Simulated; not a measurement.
CrSSe (Janus 2H monolayer), relaxed with r2SCAN in a plane-wave code. The sheet's in-plane cell has a = 3.125 Å, b = 3.125 Å (γ = 120.0°), and its outermost atoms lie 3.01 Å apart along the normal. Cr is surrounded by 3 S at 2.29 Å and 3 Se at 2.41 Å; S is surrounded by 3 Cr at 2.29 Å; Se is surrounded by 3 Cr at 2.41 Å.

The axes x, y and z are those of this cell:
```xyz
3
Lattice="3.1245 0.0000 0.0000 -1.5623 2.7059 0.0000 0.0000 0.0000 30.2577" Properties=species:S:1:pos:R:3 pbc="T T F"
Cr    0.0000    1.8040    9.0593
S     1.5623    0.9020   10.4742
Se    1.5623    0.9020    7.4665
```
Periodic in the plane only; c spans the vacuum.

Unstrained: With PBE the valence top lies at Γ and the conduction bottom at K, 0.781 eV higher; the smallest vertical gap, at K, is 0.847 eV. With r2SCAN the valence top lies at Γ and the conduction bottom at K, 0.819 eV higher; the smallest vertical gap, at K, is 0.876 eV. HSE06 gives a direct gap of 1.217 eV at K. Meshes: PBE 12×12×1, r2SCAN 12×12×1, HSE06 6×6×1. Strains are changes of length per length. After each strain the atoms were relaxed again with r2SCAN within the symmetry that the strain leaves, so tilts or polar shifts that break it weren't tested; points keep the names that they have in the unstrained zone. Values at 0 K without nuclear motion; spin polarisation is off, and the phase may be a hypothetical one.

(1) Apply uniaxial -1.5 % along x, other directions held. How far does the gap move, against the unstrained cell?

(2) Apply in-plane biaxial -5.0 %. How far does the gap move, against the unstrained cell?

(3) Estimate what uniaxial -4.0 % along y, other directions held does to the gap.

(4) Apply in-plane biaxial -3.0 %. How far does the gap move, against the unstrained cell?

Answers

(1) PBE: the gap goes from 0.781 to 0.885 eV (+0.104 eV); it turns from indirect (Γ → K) to direct ((-0.328, -0.336, 0)); with r2SCAN the top three valence levels at Γ, grouped 1+2 from the top over 1064 meV, become 1+1+1 over 1016 meV. r2SCAN: the gap goes from 0.819 to 0.916 eV (+0.097 eV); it turns from indirect (Γ → K) to direct ((-0.328, -0.336, 0)). The r2SCAN energy rises by 2.4 meV an atom.

(2) PBE: the gap goes from 0.781 to 1.121 eV (+0.340 eV); the edges go from Γ → K to K → Γ–K (0.57); with r2SCAN the top three valence levels at Γ, grouped 1+2 from the top over 1064 meV, become 1+2 over 347 meV. r2SCAN: the gap goes from 0.819 to 1.200 eV (+0.381 eV); the edges go from Γ → K to K → Γ–K (0.57). HSE06: the gap goes from 1.217 to 1.699 eV (+0.482 eV); it turns from direct (K) to indirect (K → Γ–K (0.57)); least and direct gap lie within 0.04 eV, so its kind isn't settled. The r2SCAN energy rises by 72.6 meV an atom.

(3) PBE: the gap goes from 0.781 to 0.945 eV (+0.164 eV); the edges go from Γ → K to Γ–K (0.98) → Γ–K (0.97); with r2SCAN the top three valence levels at Γ, grouped 1+2 from the top over 1064 meV, become 1+1+1 over 919 meV. r2SCAN: the gap goes from 0.819 to 0.980 eV (+0.161 eV); the edges go from Γ → K to Γ–K (0.98) → Γ–K (0.97). The r2SCAN energy rises by 17.7 meV an atom.

(4) PBE: the gap goes from 0.781 to 1.023 eV (+0.242 eV); it turns from indirect (Γ → K) to direct (K); with r2SCAN the top three valence levels at Γ, grouped 1+2 from the top over 1064 meV, become 1+2 over 667 meV. r2SCAN: the gap goes from 0.819 to 1.061 eV (+0.242 eV); it turns from indirect (Γ → K) to direct (K). HSE06: the gap goes from 1.217 to 1.507 eV (+0.290 eV). The r2SCAN energy rises by 25.1 meV an atom.

Spin-orbit coupling is left out.

Where an edge lies off the special points, it is a point of the mesh or the k point where a search put PBE's edge or least direct gap, reused for the other functionals, whose own edges may lie a little apart.

Coordinates of k points refer to the reciprocal vectors of the primitive cell of the runs.

The meshes of the hybrids are coarse, so their gaps aren't converged to the digits shown.

The splittings at Γ are without spin-orbit coupling, which regroups them where it is of like size or larger.

Wall times with 3 atoms in the input: PBE single point (5 runs), 7.4 to 16 s each; r2SCAN single point (5 runs), 16 to 36 s each; HSE06 single point (3 runs), 2.3 to 2.5 min each. They ran on 4 threads of Arm Neoverse N1. Launch command: `dft run input.yaml --threads 4 --pin off --max-ram 5529MiB --backend cpu --events-out ev --progress --plain --runs-dir out`. The times give a sense of scale, and aren't a controlled comparison. The hosts were shared, so the times are rough. The program was a development build.
